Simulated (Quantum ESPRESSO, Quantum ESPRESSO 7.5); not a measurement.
# Si(111), F on both faces, stepped through the number of bilayers

Aim: how the results for Si(111), F on both faces change with the number of bilayers.

Program: Quantum ESPRESSO 7.5. Level of theory: plane-wave DFT, PBE, GBRV ultrasoft pseudopotentials. Results are calculated unless marked as measured.

## (1) Starting point

It takes space group Fd-3m (No. 227, cubic). The conventional cell has a = 5.470 Å, b = 5.470 Å, c = 5.470 Å, α = 90.00°, β = 90.00°, γ = 90.00°. Nearest to Si lie 4 Si at 2.37 Å.

Coordinates:

```cif
data_structure
_symmetry_space_group_name_H-M 'Fd-3m:1'
_symmetry_Int_Tables_number 227
_cell_length_a 5.4700
_cell_length_b 5.4700
_cell_length_c 5.4700
_cell_angle_alpha 90.000
_cell_angle_beta 90.000
_cell_angle_gamma 90.000
_cell_volume 163.67
loop_
_atom_site_label
_atom_site_type_symbol
_atom_site_symmetry_multiplicity
_atom_site_Wyckoff_symbol
_atom_site_fract_x
_atom_site_fract_y
_atom_site_fract_z
_atom_site_occupancy
Si1 Si 8 a 0.00000 0.00000 0.00000 1
```

Set-up: All atoms relax in a periodic cell with 16 Å of vacuum in the starting cell; runs with a sawtooth field of 0 and 0.1 V/Å and a dipole correction follow on the relaxed atoms, and bands along a path. Fermi-Dirac smearing of 0.002 Ry. The slabs take the lattice constants of the bulk relaxed by the same program.

Members 4, 5, 6 and 7 took the same steps and show in the table alone.

## (2) Relaxing cell and ions of the reference

The bulk crystal is relaxed in cell and atoms; the members are built on its lattice constants.

File ref.vc.in:

```
&control
  prefix = 'ref.vc'
  outdir = './out'
  pseudo_dir = './pseudo'
  nstep = 40
  forc_conv_thr = 0.0003
  calculation = 'vc-relax'
/
&system
  ibrav = 0
  nat = 6
  ntyp = 1
  ecutwfc = 50
  ecutrho = 250
  occupations = 'smearing'
  smearing = 'fd'
  degauss = 0.002
/
&electrons
  conv_thr = 1e-09
  mixing_beta = 0.4
  electron_maxstep = 120
/
&ions
/
&cell
  press_conv_thr = 0.3
/
ATOMIC_SPECIES
  Si  28.0850  si_pbe_v1.uspp.F.UPF
CELL_PARAMETERS angstrom
  3.86787409309041 0.00000000000000 0.00000000000000
  -1.93393704654521 3.34967722325600 0.00000000000000
  0.00000000000000 0.00000000000000 9.47431791740176
ATOMIC_POSITIONS crystal
  Si  0.000000000000 0.000000000000 0.000000000000
  Si  0.333333333333 0.666666666667 0.083333333333
  Si  0.333333333333 0.666666666667 0.333333333333
  Si  0.666666666667 0.333333333333 0.416666666667
  Si  0.666666666667 0.333333333333 0.666666666667
  Si  0.000000000000 0.000000000000 0.750000000000
K_POINTS automatic
  7 7 3 0 0 0
```

Started as:

```console
OMP_NUM_THREADS=1 mpirun -n 8 pw.x -nk 8 -in ref.vc.in > ref.vc.out
```

Output:

```text
Program PWSCF v.7.5 starts
[citation notice left out]

     Parallel version (MPI & OpenMP), running on       8 processor cores
     Number of MPI processes:                 8
     Threads/MPI process:                     1

     MPI processes distributed on     1 nodes
[...]
Current dimensions of program PWSCF are:
     Max number of different atomic species (ntypx) = 10
     Max number of k-points (npk) =  40000
     Max angular momentum in pseudopotentials (lmaxx) =  4
     Found identity + (  0.3333 -0.3333  0.3333) symmetry
     This is a supercell, fractional translations are disabled
     Message from routine setup:
     using ibrav=0 with symmetry is DISCOURAGED, use correct ibrav instead

     K-points division:     npool     =       8
     Subspace diagonalization in iterative solution of the eigenvalue problem:
     a serial algorithm will be used

     G-vector sticks info
     --------------------
     sticks:   dense  smooth     PW     G-vecs:    dense   smooth      PW
     Sum         925     745    211                55459    39597    6145

     Using Slab Decomposition

     bravais-lattice index     =            0
     lattice parameter (alat)  =       7.3092  a.u.
     unit-cell volume          =     828.3614 (a.u.)^3
     number of atoms/cell      =            6
     number of atomic types    =            1
     number of electrons       =        24.00
     number of Kohn-Sham states=           16
     kinetic-energy cutoff     =      50.0000  Ry
     charge density cutoff     =     250.0000  Ry
     scf convergence threshold =      1.0E-09
     mixing beta               =       0.4000
     number of iterations used =            8  plain     mixing
     energy convergence thresh.=      1.0E-04
     force convergence thresh. =      3.0E-04
     press convergence thresh. =      3.0E-01
     Exchange-correlation= SLA  PW   PBE  PBE
                           (   1   4   3   4   0   0   0)
     nstep                     =           40

     celldm(1)=   7.309223  celldm(2)=   0.000000  celldm(3)=   0.000000
     celldm(4)=   0.000000  celldm(5)=   0.000000  celldm(6)=   0.000000

     crystal axes: (cart. coord. in units of alat)
               a(1) = (   1.000000   0.000000   0.000000 )
               a(2) = (  -0.500000   0.866025   0.000000 )
               a(3) = (   0.000000   0.000000   2.449490 )

     reciprocal axes: (cart. coord. in units 2 pi/alat)
               b(1) = (  1.000000  0.577350 -0.000000 )
               b(2) = (  0.000000  1.154701  0.000000 )
               b(3) = (  0.000000 -0.000000  0.408248 )

     PseudoPot. # 1 for Si read from file:
     ./pseudo/si_pbe_v1.uspp.F.UPF
     Pseudo is Ultrasoft + core correction, Zval =  4.0
     Generated by new atomic code, or converted to UPF format
     Using radial grid of  899 points,  6 beta functions with:
                l(1) =   0
                l(2) =   0
                l(3) =   1
                l(4) =   1
                l(5) =   2
                l(6) =   2
     Q(r) pseudized with  8 coefficients,  rinner =    0.900   0.900   0.900
                                                       0.900   0.900

     atomic species   valence    mass     pseudopotential
     Si                4.00    28.08500     Si( 1.00)

      6 Sym. Ops. (no inversion) found

   Cartesian axes

     site n.     atom                  positions (alat units)
         1        Si     tau(   1) = (   0.0000000   0.0000000   0.0000000  )
         2        Si     tau(   2) = (  -0.0000000   0.5773503   0.2041241  )
         3        Si     tau(   3) = (  -0.0000000   0.5773503   0.8164966  )
         4        Si     tau(   4) = (   0.5000000   0.2886751   1.0206207  )
         5        Si     tau(   5) = (   0.5000000   0.2886751   1.6329932  )
         6        Si     tau(   6) = (   0.0000000   0.0000000   1.8371173  )

     number of k points=    20  Fermi-Dirac smearing, width (Ry)=  0.0020
                       cart. coord. in units 2pi/alat
        k(    1) = (   0.0000000   0.0000000   0.0000000), wk =   0.0136054
        k(    2) = (   0.0000000   0.0000000   0.1360828), wk =   0.0272109
        k(    3) = (   0.0000000   0.1649572   0.0000000), wk =   0.0816327
        k(    4) = (   0.0000000   0.1649572   0.1360828), wk =   0.0816327
        k(    5) = (   0.0000000   0.3299144   0.0000000), wk =   0.0816327
        k(    6) = (   0.0000000   0.3299144   0.1360828), wk =   0.0816327
        k(    7) = (   0.0000000   0.4948717   0.0000000), wk =   0.0816327
        k(    8) = (   0.0000000   0.4948717   0.1360828), wk =   0.0816327
        k(    9) = (   0.1428571   0.2474358   0.0000000), wk =   0.0816327
        k(   10) = (   0.1428571   0.2474358   0.1360828), wk =   0.1632653
[...]
k(   20) = (  -0.1428571  -0.4123930   0.1360828), wk =   0.1632653

     Dense  grid:    55459 G-vectors     FFT dimensions: (  40,  40,  96)

     Smooth grid:    39597 G-vectors     FFT dimensions: (  36,  36,  81)

     Estimated max dynamical RAM per process >      70.82 MB

     Estimated total dynamical RAM >     471.77 MB

     Initial potential from superposition of free atoms

     starting charge      23.9960, renormalised to      24.0000
     Starting wfcs are   24 randomized atomic wfcs

     total cpu time spent up to now is        1.2 secs

     per-process dynamical memory:    48.0 Mb

     Self-consistent Calculation

     iteration #  1     ecut=    50.00 Ry     beta= 0.40
     Davidson diagonalization with overlap
     ethr =  1.00E-02,  avg # of iterations =  3.0

     Threshold (ethr) on eigenvalues was too large:
     Diagonalizing with lowered threshold

     Davidson diagonalization with overlap
     ethr =  6.29E-04,  avg # of iterations =  1.4

     total cpu time spent up to now is        3.2 secs

     total energy              =     -57.58376965 Ry
     estimated scf accuracy    <       0.16124811 Ry

     iteration #  2     ecut=    50.00 Ry     beta= 0.40
[...]
total energy              =     -57.57652269 Ry
     estimated scf accuracy    <       0.04737522 Ry

     iteration #  3     ecut=    50.00 Ry     beta= 0.40
[...]
total energy              =     -57.57907048 Ry
     estimated scf accuracy    <       0.00067851 Ry

     iteration #  4     ecut=    50.00 Ry     beta= 0.40
[...]
total energy              =     -57.57943124 Ry
     estimated scf accuracy    <       0.00002030 Ry

[...]
NEW-OLD atomic charge density approx. for the potential
     New effective cutoffs (rho, wfc):  250.02   50.05

     total cpu time spent up to now is       20.0 secs

     per-process dynamical memory:    79.7 Mb

     Self-consistent Calculation

     iteration #  1     ecut=    50.00 Ry     beta= 0.40
     Davidson diagonalization with overlap
     ethr =  1.00E-06,  avg # of iterations =  1.9

     Threshold (ethr) on eigenvalues was too large:
     Diagonalizing with lowered threshold

     Davidson diagonalization with overlap
     ethr =  2.74E-10,  avg # of iterations =  3.8

     total cpu time spent up to now is       22.0 secs

     total energy              =     -57.57945401 Ry
     estimated scf accuracy    <       0.00000007 Ry

[...]
iteration #  7     ecut=    50.00 Ry     beta= 0.40
[...]
End of self-consistent calculation

[...]
the Fermi energy is     6.3326 ev

!    total energy              =     -57.57945401 Ry
     estimated scf accuracy    <          4.4E-12 Ry
     smearing contrib. (-TS)   =      -0.00000001 Ry
     internal energy E=F+TS    =     -57.57945401 Ry

     The total energy is F=E-TS. E is the sum of the following terms:
     one-electron contribution =      14.85304467 Ry
     hartree contribution      =       3.40456360 Ry
     xc contribution           =     -25.79113200 Ry
     ewald contribution        =     -50.04593028 Ry

     convergence has been achieved in   7 iterations

     Forces acting on atoms (cartesian axes, Ry/au):

     atom    1 type  1   force =    -0.00000000   -0.00000000    0.00010747
     atom    2 type  1   force =     0.00000000    0.00000000   -0.00010804
     atom    3 type  1   force =    -0.00000000   -0.00000000    0.00010803
     atom    4 type  1   force =     0.00000000   -0.00000000   -0.00010742
     atom    5 type  1   force =    -0.00000000   -0.00000000    0.00010780
     atom    6 type  1   force =     0.00000000    0.00000000   -0.00010784

     Total force =     0.000264     Total SCF correction =     0.000003

     Computing stress (Cartesian axis) and pressure

          total   stress  (Ry/bohr**3)                   (kbar)     P=       -0.11
   0.00000032   0.00000000   0.00000000            0.05        0.00        0.00
   0.00000000   0.00000032   0.00000000            0.00        0.05        0.00
   0.00000000   0.00000000  -0.00000296            0.00        0.00       -0.44

     Energy error            =      1.8E-06 Ry
     Gradient error          =      1.1E-04 Ry/Bohr
     Cell gradient error     =      4.4E-01 kbar

     number of scf cycles    =   3
     number of bfgs steps    =   2

     enthalpy           old  =     -57.5794522500 Ry
     enthalpy           new  =     -57.5794540136 Ry

     CASE: enthalpy          _new < enthalpy          _old

     new trust radius        =       0.0012345213 bohr
     new conv_thr            =            1.0E-11 Ry

     new unit-cell volume =    827.27981 a.u.^3 (   122.59022 Ang^3 )
     density =      2.28254 g/cm^3

CELL_PARAMETERS (angstrom)
   3.866998787  -0.000000000   0.000000000
  -1.933499394   3.348919186   0.000000000
   0.000000000   0.000000000   9.466231536

ATOMIC_POSITIONS (crystal)
Si               0.0000000000        0.0000000000        0.0000323870
Si               0.3333333333        0.6666666667        0.0833010678
Si               0.3333333333        0.6666666667        0.3333655754
Si               0.6666666667        0.3333333333        0.4166342894
Si               0.6666666667        0.3333333333        0.6666989205
Si               0.0000000000        0.0000000000        0.7499677599

[...]
NEW-OLD atomic charge density approx. for the potential
     New effective cutoffs (rho, wfc):  250.10   50.07

     total cpu time spent up to now is       29.3 secs

     per-process dynamical memory:    69.1 Mb

[...]
!    total energy              =     -57.57945441 Ry
[...]
Total force =     0.000159     Total SCF correction =     0.000001
[...]
Self-consistent Calculation

     iteration #  1     ecut=    50.00 Ry     beta= 0.40
     Davidson diagonalization with overlap
     c_bands:  1 eigenvalues not converged
     ethr =  1.00E-06,  avg # of iterations = 17.2

     total cpu time spent up to now is       41.1 secs

     total energy              =     -57.58438834 Ry
     estimated scf accuracy    <       0.16493143 Ry

[...]
iteration # 11     ecut=    50.00 Ry     beta= 0.40
[...]
End of self-consistent calculation

          k = 0.0000 0.0000 0.0000 (  4907 PWs)   bands (ev):

    -5.8369  -4.4851  -4.4851   0.7135   0.7135   4.9954   4.9954   4.9954
     4.9954   5.9811   5.9811   5.9874   7.6699   7.6699   8.5387   8.5445

          k =-0.0000-0.0000 0.1362 (  4978 PWs)   bands (ev):

    -5.6781  -5.2118  -3.7125  -0.6551   2.5965   4.6479   4.8209   4.8209
     5.3300   5.3300   5.7480   5.7480   7.4694   8.0424   8.4685   8.8818

          k = 0.0000 0.1650-0.0000 (  4938 PWs)   bands (ev):

    -5.6042  -4.2616  -4.2544   0.7582   0.7722   3.3716   3.9751   4.3260
     4.3267   5.0045   5.4629   5.6652   8.1344   8.4904   8.5816   8.8246

          k = 0.0000 0.1650 0.1362 (  4937 PWs)   bands (ev):

    -5.4474  -4.9799  -3.4852  -0.5528   2.5101   3.3241   3.6260   4.5282
     4.5394   4.5896   5.0037   5.7241   8.0158   8.2627   8.5774   8.9887

          k = 0.0000 0.3300-0.0000 (  4926 PWs)   bands (ev):

    -4.9251  -3.6545  -3.5671   0.2761   0.3504   2.0230   2.2362   2.9301
     3.6274   4.5646   4.7364   4.8255   7.2239   8.3049   8.3507   8.6986

          k = 0.0000 0.3300 0.1362 (  4934 PWs)   bands (ev):

    -4.7847  -4.2917  -2.8670  -0.5632   1.3882   1.5287   1.8029   3.7565
     3.7918   4.0544   5.0310   5.1594   6.9203   7.7426   7.8278   8.4371

[...]
the Fermi energy is     6.3348 ev

!    total energy              =     -57.57945407 Ry
     estimated scf accuracy    <          5.4E-12 Ry
     smearing contrib. (-TS)   =      -0.00000001 Ry
     internal energy E=F+TS    =     -57.57945406 Ry

     The total energy is F=E-TS. E is the sum of the following terms:
     one-electron contribution =      14.85874700 Ry
     hartree contribution      =       3.40390222 Ry
     xc contribution           =     -25.79201053 Ry
     ewald contribution        =     -50.05009276 Ry

     convergence has been achieved in  11 iterations

     Forces acting on atoms (cartesian axes, Ry/au):

     atom    1 type  1   force =    -0.00000000   -0.00000000    0.00006459
     atom    2 type  1   force =     0.00000000    0.00000000   -0.00006505
     atom    3 type  1   force =    -0.00000000   -0.00000000    0.00006481
     atom    4 type  1   force =     0.00000000    0.00000000   -0.00006465
     atom    5 type  1   force =    -0.00000000   -0.00000000    0.00006518
     atom    6 type  1   force =     0.00000000    0.00000000   -0.00006488

     Total force =     0.000159     Total SCF correction =     0.000001

     Computing stress (Cartesian axis) and pressure

          total   stress  (Ry/bohr**3)                   (kbar)     P=        0.11
   0.00000128   0.00000000  -0.00000000            0.19        0.00       -0.00
   0.00000000   0.00000128  -0.00000000            0.00        0.19       -0.00
  -0.00000000  -0.00000000  -0.00000036           -0.00       -0.00       -0.05

[...]
=------------------------------------------------------------------------------=
   JOB DONE.
=------------------------------------------------------------------------------=
```

Elapsed: 54 s, on 8 MPI ranks of Arm Neoverse N1, shared host; peak memory 0.81 GiB; 7.1 min of CPU time.

Little changed from the start: no atom moved by 0.005 Å and no cell edge by 0.1 %.

 The last row is no step: it is a fresh SCF in the final cell with a new plane-wave basis, +0 meV from the row before.

Numbers from this step:

```
free energy  : -783.4084 eV
Fermi energy : 6.335 eV
```

[end of part 1 of 10]

[Logs are printed without paths, hosts, clocks, repeated set-up lines and the standing remarks that a program may print on its own settings, such as how far it seeks lower states.]

[Hosts, paths, dates, database ids (printed as entryN), source tags and the programs' standing remarks are cut or masked in the printed files.]

[Maps of the electrostatic potential energy from the unnamed code leave out the sawtooth potential of an applied field or a dipole correction, so their vacuum need not be flat; planar profiles and work functions include it.]
